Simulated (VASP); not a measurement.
# Ti3N4 (a cell with a defect) in VASP: relaxation of cell and atoms with PBEsol

Aim: the relaxation of cell and atoms of Ti3N4 (a cell with a defect) with PBEsol.

Program: VASP 6.6.1. These are calculated values, not measurements. Logs are shortened: lines on timing, memory, paths and dates and some standing lists are left out, and cuts for length are marked.

**1. The structure**

The cell holds a defect, 7 atoms: a = 4.240 Å, b = 4.240 Å, c = 4.240 Å, α = 90.00°, β = 90.00°, γ = 90.00°.

The cell was built by a generator and needn't be a form met in nature.

**2. Relaxation of cell and atoms, PBEsol**

Contents of INCAR:

```
PREC = Accurate ; ENCUT = 600
EDIFF = 1E-6 ; ISMEAR = 1
SIGMA = 0.2 ; LREAL = F
LASPH = T ; NELM = 60
ALGO = Fast ; ISIF = 3
LWAVE = F ; LCHARG = F
GGA = PS ; IBRION = 2
NSW = 40 ; EDIFFG = -0.005
KPAR = 4
```

Contents of KPOINTS:

```
regular mesh
0
Gamma
  10 10 10
```

Contents of POSCAR:

```
Ti3N4
1.0
    4.2400000000      0.0000000000      0.0000000000
    0.0000000000      4.2400000000      0.0000000000
    0.0000000000      0.0000000000      4.2400000000
Ti N
3 4
Direct
    0.0000000000      0.5000000000      0.5000000000
    0.5000000000      0.0000000000      0.5000000000
    0.5000000000      0.5000000000      0.0000000000
    0.5000000000      0.5000000000      0.5000000000
    0.5000000000      0.0000000000      0.0000000000
    0.0000000000      0.5000000000      0.0000000000
    0.0000000000      0.0000000000      0.5000000000
```

Potentials or basis: VASP PAW PBE potentials, release 64 (Ti_sv, N).

On the command line:

```bash
cat potpaw_PBE.64/Ti_sv/POTCAR potpaw_PBE.64/N/POTCAR > POTCAR
mpirun -np 4 vasp_std > vasp.out
```

OUTCAR:

```text
PREC = Accurate
   ENCUT = 600
   EDIFF = 1E-6
   ISMEAR = 1
   LREAL = F
   LASPH = T
   NELM = 60
   ISIF = 3
   GGA = PS
   IBRION = 2
   NSW = 40
   EDIFFG = -0.005

 ion  position               nearest neighbor table
   1  0.000  0.500  0.500-   4 2.12   6 2.12   7 2.12   6 2.12   7 2.12   4 2.12
   2  0.500  0.000  0.500-   4 2.12   5 2.12   7 2.12   5 2.12   4 2.12   7 2.12
   3  0.500  0.500  0.000-   4 2.12   5 2.12   6 2.12   4 2.12   5 2.12   6 2.12
   4  0.500  0.500  0.500-   1 2.12   2 2.12   3 2.12   3 2.12   2 2.12   1 2.12
   5  0.500  0.000  0.000-   2 2.12   3 2.12   2 2.12   3 2.12
   6  0.000  0.500  0.000-   1 2.12   3 2.12   1 2.12   3 2.12
   7  0.000  0.000  0.500-   1 2.12   2 2.12   1 2.12   2 2.12

  LATTYP: Found a simple cubic cell.
 ALAT       =     4.2400000000

  Lattice vectors:

 A1 = (   4.2400000000,   0.0000000000,   0.0000000000)
 A2 = (   0.0000000000,   4.2400000000,   0.0000000000)
 A3 = (   0.0000000000,   0.0000000000,   4.2400000000)

Analysis of symmetry for initial positions (statically):
=====================================================================
 Subroutine PRICEL returns:
 Original cell was already a primitive cell.

 Routine SETGRP: Setting up the symmetry group for a
 simple cubic supercell.

 Subroutine GETGRP returns: Found 48 space group operations
 (whereof 48 operations were pure point group operations)
 out of a pool of 48 trial point group operations.

The static configuration has the point symmetry O_h .

Analysis of symmetry for dynamics (positions and initial velocities):
=====================================================================
 Subroutine PRICEL returns:
 Original cell was already a primitive cell.

 Routine SETGRP: Setting up the symmetry group for a
 simple cubic supercell.

 Subroutine GETGRP returns: Found 48 space group operations
 (whereof 48 operations were pure point group operations)
 out of a pool of 48 trial point group operations.

The dynamic configuration has the point symmetry O_h .

 Subroutine INISYM returns: Found 48 space group operations
 (whereof 48 operations are pure point group operations),
 and found     1 'primitive' translations

----------------------------------------------------------------------------------------

                                     Primitive cell

  volume of cell :      76.2250

  direct lattice vectors                    reciprocal lattice vectors
     4.240000000  0.000000000  0.000000000     0.235849057  0.000000000  0.000000000
     0.000000000  4.240000000  0.000000000     0.000000000  0.235849057  0.000000000
     0.000000000  0.000000000  4.240000000     0.000000000  0.000000000  0.235849057

  length of vectors
     4.240000000  4.240000000  4.240000000     0.235849057  0.235849057  0.235849057

  position of ions in fractional coordinates (direct lattice)
     0.000000000  0.500000000  0.500000000
     0.500000000  0.000000000  0.500000000
     0.500000000  0.500000000  0.000000000
     0.500000000  0.500000000  0.500000000
     0.500000000  0.000000000  0.000000000
     0.000000000  0.500000000  0.000000000
     0.000000000  0.000000000  0.500000000

  ion indices of the primitive-cell ions
   primitive index   ion index
                 1           1
                 2           2
                 3           3
                 4           4
                 5           5
                 6           6
                 7           7

----------------------------------------------------------------------------------------

 KPOINTS: regular mesh

Automatic generation of k-mesh.
 Grid dimensions read from file:
 generate k-points for:   10   10   10

 Generating k-lattice:

  Cartesian coordinates                     Fractional coordinates (reciprocal lattice)
     0.023584906  0.000000000  0.000000000     0.100000000  0.000000000  0.000000000
     0.000000000  0.023584906  0.000000000     0.000000000  0.100000000  0.000000000
     0.000000000  0.000000000  0.023584906     0.000000000  0.000000000  0.100000000

  Length of vectors
     0.023584906  0.023584906  0.023584906

  Shift w.r.t. Gamma in fractional coordinates (k-lattice)
     0.000000000  0.000000000  0.000000000

 Subroutine IBZKPT returns following result:
 ===========================================

 Found     56 irreducible k-points:

 Following reciprocal coordinates:
            Coordinates               Weight
  0.000000  0.000000  0.000000      1.000000
  0.100000  0.000000  0.000000      6.000000
  0.200000  0.000000  0.000000      6.000000
  0.300000  0.000000  0.000000      6.000000
  0.400000  0.000000  0.000000      6.000000
  0.500000  0.000000  0.000000      3.000000
[... 16 lines left out ...]
  0.200000  0.100000  0.100000     24.000000
  0.300000  0.100000  0.100000     24.000000
 [... further k-points ...]
   k-points           NKPTS =     56   k-points in BZ     NKDIM =     56   number of bands    NBANDS=     33
   number of dos      NEDOS =    301   number of ions     NIONS =      7
   total plane-waves  NPLWV =  46656
   dimension x,y,z NGX =    36 NGY =   36 NGZ =   36
   dimension x,y,z NGXF=    72 NGYF=   72 NGZF=   72
   ions per type =               3   4
   NGX,Y,Z   is equivalent  to a cutoff of  14.12, 14.12, 14.12 a.u.
   NGXF,Y,Z  is equivalent  to a cutoff of  28.23, 28.23, 28.23 a.u.
 SYSTEM =  unknown system
   PREC   = accura    normal or accurate (medium, high low for compatibility)
   ISTART =      0    job   : 0-new  1-cont  2-samecut
   ICHARG =      2    charge: 1-file 2-atom 10-const
   ISPIN  =      1    spin polarized calculation?
   LNONCOLLINEAR =      F non collinear calculations
   LSORBIT =      F    spin-orbit coupling
   LASPH  =      T    aspherical Exc in radial PAW
   ENCUT  =  600.0 eV  44.10 Ry    6.64 a.u.   8.47  8.47  8.47*2*pi/ulx,y,z
   NELM   =     60;   NELMIN=  2; NELMDL= -5     # of ELM steps
   EDIFF  = 0.1E-05   stopping-criterion for ELM
   LREAL  =      F    real-space projection
   EDIFFG = -.5E-02   stopping-criterion for IOM
   NSW    =     40    number of steps for IOM
   IBRION =      2    ionic relax: 0-MD 1-quasi-New 2-CG
   NFREE  =      1    steps in history (QN), initial steepest desc. (CG)
   ISIF   =      3    stress and relaxation
   ISYM   =      2    0-nonsym 1-usesym 2-fastsym
   POTIM  = 0.5000    time-step for ionic-motion
   TEBEG  =    0.0;   TEEND  =   0.0 temperature during run
   PSTRESS=    0.0 pullay stress
   NELECT =      56.0000    total number of electrons
   NUPDOWN=      -1.0000    fix difference up-down
   EMIN   =  10.00;   EMAX   =-10.00  energy-range for DOS
   EFERMI =   0.00;   METHOD = LEGACY
   ISMEAR =     1;   SIGMA  =   0.20  broadening in eV -4-tet -1-fermi 0-gaus
   EFERMI_NEDOS =   21; number of points for ismear=-14 and -15
   IALGO  =     68    algorithm
   IMIX   =      4    mixing-type and parameters
     AMIX     =   0.40;   BMIX     =  1.00
     AMIX_MAG =   1.60;   BMIX_MAG =  1.00
  volume/ion in A,a.u.               =      10.89        73.48
  Fermi-wavevector in a.u.,A,eV,Ry     =   1.477197  2.791497 29.689409  2.182110
  Thomas-Fermi vector in A             =   2.591630
   LORBIT       =      0    0 simple, 1 ext, 2 COOP (PROOUT), +10 PAW based schemes
   GGA     = PS    functional components
   LHFCALC =     F    Hartree Fock is set to
   AEXX    =    0.0000 exact exchange contribution
   IVDW    =     0    specifies the selected vdW correction
   LEPSILON=     F    determine dielectric tensor
   LRPA    =     F    only Hartree local field effects (RPA)
 conjugate gradient relaxation of ions
 non-spin polarized calculation
 RMM-DIIS sequential band-by-band and
 Methfessel and Paxton  Order N= 1 SIGMA  =   0.20
  energy-cutoff  :      600.00
  volume of cell :       76.23
 maximum number of plane-waves:      2562
 NGX is ok and might be reduce to    36
   NGX = 17   NGY = 17   NGZ = 17

--------------------------------------- Ionic step        1  -------------------------------------------

 number of electron      55.9999987 magnetization

 Free energy of the ion-electron system (eV)
  ---------------------------------------------------
  ext. energy  EPLUGINS =         0.00000000
  ---------------------------------------------------
  free energy    TOTEN  =       -68.52869681 eV

  energy without entropy =      -68.52786194  energy(sigma->0) =      -68.52841852

------------------------ aborting loop because EDIFF is reached ----------------------------------------

  FORCE on cell =-STRESS in cart. coord.  units (eV):
  Direction    XX          YY          ZZ          XY          YZ          ZX
  --------------------------------------------------------------------------------------
  -------------------------------------------------------------------------------------
  Total       -9.5771070     -9.5771070     -9.5771070      0.0000000     -0.0000000      0.0000000
  in kB     -201.3016583   -201.3016583   -201.3016583      0.0000000     -0.0000000      0.0000000
  external PRESSURE =    -201.3016583 kB  Pullay stress =       0.0000000 kB
[... 108 lines left out ...]
  energy  without entropy=      -68.9782219397  energy(sigma->0) =      -68.97567239

--------------------------------------- Ionic step        4  -------------------------------------------

 number of electron      56.0000012 magnetization

 Free energy of the ion-electron system (eV)
  ---------------------------------------------------
  ext. energy  EPLUGINS =         0.00000000
  ---------------------------------------------------
  free energy    TOTEN  =       -68.97476491 eV

  energy without entropy =      -68.97869469  energy(sigma->0) =      -68.97607483

 E-fermi :   8.1820     XC(G=0): -12.5717

 val. band max:        8.1684542993   @ k =   0.2000   0.2000   0.0000
 cond. band min:       8.1872564154   @ k =   0.1000   0.1000   0.0000
 fundamental gap:      0.0188021160
 Fermi energy:         8.1820030507

 k-point     1 :       0.0000    0.0000    0.0000
  band No.  band energies     occupation
      1     -48.6472      2.00000
      2     -48.5062      2.00000
      3     -48.5062      2.00000
      4     -25.3006      2.00000
      5     -25.3006      2.00000
      6     -25.3006      2.00000
[... 853 lines left out ...]
     32       9.8868     -0.00000
     33      10.8268     -0.00000

 [... further k-points ...]

------------------------ aborting loop because EDIFF is reached ----------------------------------------

  FORCE on cell =-STRESS in cart. coord.  units (eV):
  Direction    XX          YY          ZZ          XY          YZ          ZX
  --------------------------------------------------------------------------------------
  -------------------------------------------------------------------------------------
  Total       -0.0264058     -0.0264058     -0.0264058     -0.0000000      0.0000000     -0.0000000
  in kB       -0.6072001     -0.6072001     -0.6072001     -0.0000000      0.0000000     -0.0000000
  external PRESSURE =      -0.6072001 kB  Pullay stress =       0.0000000 kB
[... 22 lines left out ...]
  FREE ENERGIE OF THE ION-ELECTRON SYSTEM (eV)
  ---------------------------------------------------
  free  energy   TOTEN  =       -68.9747649056 eV

  energy  without entropy=      -68.9786946867  energy(sigma->0) =      -68.97607483

 reached required accuracy - stopping structural energy minimisation
```

It took 4.2 min on 4 MPI ranks of Intel Xeon Platinum 8488C (Sapphire Rapids), shared host; peak memory 0.3 GiB.

Results:

```yaml
Free_energy: -68.9748 eV
Relaxed_volume: 9.95 Å³/atom
Relaxed_cell: a = 4.115 Å, b = 4.115 Å, c = 4.115 Å, α = 90.00°, β = 90.00°, γ = 90.00°
Space_group_after_relaxing_to_0.05_Å: Pm-3m (No. 221)
Energy_gained_by_relaxing: 63.7 meV/atom
Ionic_steps: 4
Pressure_after_relaxing: -0.1 GPa
Band_gap_on_the_k_mesh: none (metal or under the smearing width)
```

Step by step:
| step | energy change (eV) | largest force (eV/Å) | pressure (GPa) | volume (Å³) |
| --- | --- | --- | --- | --- |
| 1 | 0.0000 | 0.0000 | -20.13 | 76.23 |
| 2 | 0.3991 | 0.0000 | 39.57 | 62.11 |
| 3 | -0.4457 | 0.0000 | -0.73 | 69.84 |
| 4 | -0.4461 | 0.0000 | -0.06 | 69.68 |

Final structure:
```yaml
crystal:
  lattice:
    - [4.11490, 0.00000, 0.00000]
    - [0.00000, 4.11490, 0.00000]
    - [0.00000, 0.00000, 4.11490]
  atoms:
    - { symbol: Ti, position: [0.00000, 0.50000, 0.50000] }
    - { symbol: Ti, position: [0.50000, 0.00000, 0.50000] }
    - { symbol: Ti, position: [0.50000, 0.50000, 0.00000] }
    - { symbol: N, position: [0.50000, 0.50000, 0.50000] }
    - { symbol: N, position: [0.50000, 0.00000, 0.00000] }
    - { symbol: N, position: [0.00000, 0.50000, 0.00000] }
    - { symbol: N, position: [0.00000, 0.00000, 0.50000] }
```

Levels at points of the mesh, in eV from the Fermi level:
```csv
k point,band 24,band 25,band 26,band 27,band 28,band 29,band 30,band 31,band 32,band 33
"(0.00, 0.00, 0.00)",-1.58,-1.58,-1.14,-1.14,-1.14,0.29,0.29,0.29,1.65,1.66
"(0.50, 0.00, 0.00)",-1.27,-1.22,-1.22,-1.18,-1.11,-1.11,1.15,2.01,2.32,2.42
"(0.50, 0.50, 0.00)",-3.76,-3.00,-2.81,-2.81,0.70,1.85,2.33,2.66,2.66,2.70
"(0.50, 0.50, 0.50)",-4.27,-4.27,-4.27,-0.29,-0.29,2.72,2.72,2.73,3.35,3.35
```

Caveat: the PAW data sets were made with another functional, which shifts forces and pressure a little.
